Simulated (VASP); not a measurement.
The system is TaPbO4.

```
CELL_PARAMETERS angstrom
5.09908 0.12060 0.01060
0.13922 5.99446 -0.08287
-0.24817 -0.08025 5.30313
ATOMIC_POSITIONS crystal
Ta 0.98490 0.16663 0.25147
Ta 0.01886 0.82337 0.74749
Pb 0.51940 0.29999 0.74104
Pb 0.50755 0.68951 0.24539
O 0.74917 0.38489 0.10753
O 0.23932 0.38248 0.38139
O 0.80088 0.07728 0.54301
O 0.21476 0.07619 0.95886
O 0.25982 0.62473 0.87338
O 0.74779 0.63902 0.61269
O 0.19647 0.89766 0.43746
O 0.78496 0.90835 0.03982
```

The cell was built by a generator and needn't be a form met in nature.

```yaml
Program: VASP 6.6.1
Task: relaxation of cell and atoms
Functional: PBE
Potentials_or_basis: VASP PAW PBE potentials, release 64 (Ta_pv, Pb_d, O)
Cutoff: 520 eV
k_mesh: 5 × 4 × 4
Occupations: gaussian, width 0.15 eV
Spin: no spin polarisation
```

At the start: pressure 7.2 GPa; volume 13.50 Å³/atom.

Q: How do energy, volume and symmetry change on relaxing?

A: Over 46 steps the energy falls by 70.6 meV/atom and the volume is 14.05 Å³/atom (+4.1 %); space group P2 (No. 3, to 0.05 Å).

The path:
```tsv
step	energy change (eV)	largest force (eV/Å)	pressure (GPa)	volume (Å³)
1	0.0000	2.5247	7.18	161.99
3	-0.4844	1.1710	-1.34	168.35
5	-0.6061	0.8983	0.43	168.30
7	-0.6741	0.6403	0.25	168.95
9	-0.7049	0.4730	-0.57	169.74
11	-0.7256	0.3904	0.31	169.02
13	-0.7416	0.2596	-0.22	169.02
15	-0.7524	0.3803	0.22	168.41
17	-0.7741	0.3554	0.40	168.16
19	-0.7791	0.4344	0.51	168.03
21	-0.8018	0.3678	-0.35	168.52
23	-0.8219	0.2572	0.20	168.10
25	-0.8303	0.2160	0.14	168.20
27	-0.8343	0.2001	-0.08	168.46
29	-0.8401	0.1728	0.02	168.43
31	-0.8442	0.1143	0.11	168.46
33	-0.8456	0.0777	-0.12	168.66
35	-0.8465	0.0691	0.04	168.54
37	-0.8471	0.0440	0.00	168.57
39	-0.8471	0.0479	-0.03	168.58
41	-0.8474	0.0365	-0.01	168.59
43	-0.8474	0.0534	-0.02	168.59
45	-0.8474	0.0479	-0.01	168.59
46	-0.8476	0.0284	0.01	168.58
```

Final structure:
```xyz
12
Lattice="5.2013 0.0087 0.0122 0.0084 6.0174 0.0001 -0.2504 -0.0007 5.3855" Properties=species:S:1:pos:R:3 pbc="T T T"
Ta   -0.0469    1.0612    1.3201
Ta   -0.1745    4.9813    4.0135
Pb    2.4225    1.7387    4.0216
Pb    2.5556    4.1110    1.3253
O     3.8750    2.3161    0.7145
O     1.2322    2.3055    1.9403
O     4.1939    0.5155    2.9400
O     0.6529    0.5137    5.0929
O     1.1002    3.8158    4.8321
O     3.7683    3.8147    3.2041
O     1.0738    5.3920    2.3763
O     4.0406    5.3985    0.2690
```

The PBE cell relaxation behind this (12 atoms in its input) took 19 min (wall time) on 4 MPI ranks of Intel Xeon Platinum 8259CL (Skylake/Cascade Lake). Command: `mpirun -np 4 vasp_std > vasp.out`. The host was shared with other jobs, which can slow a run.
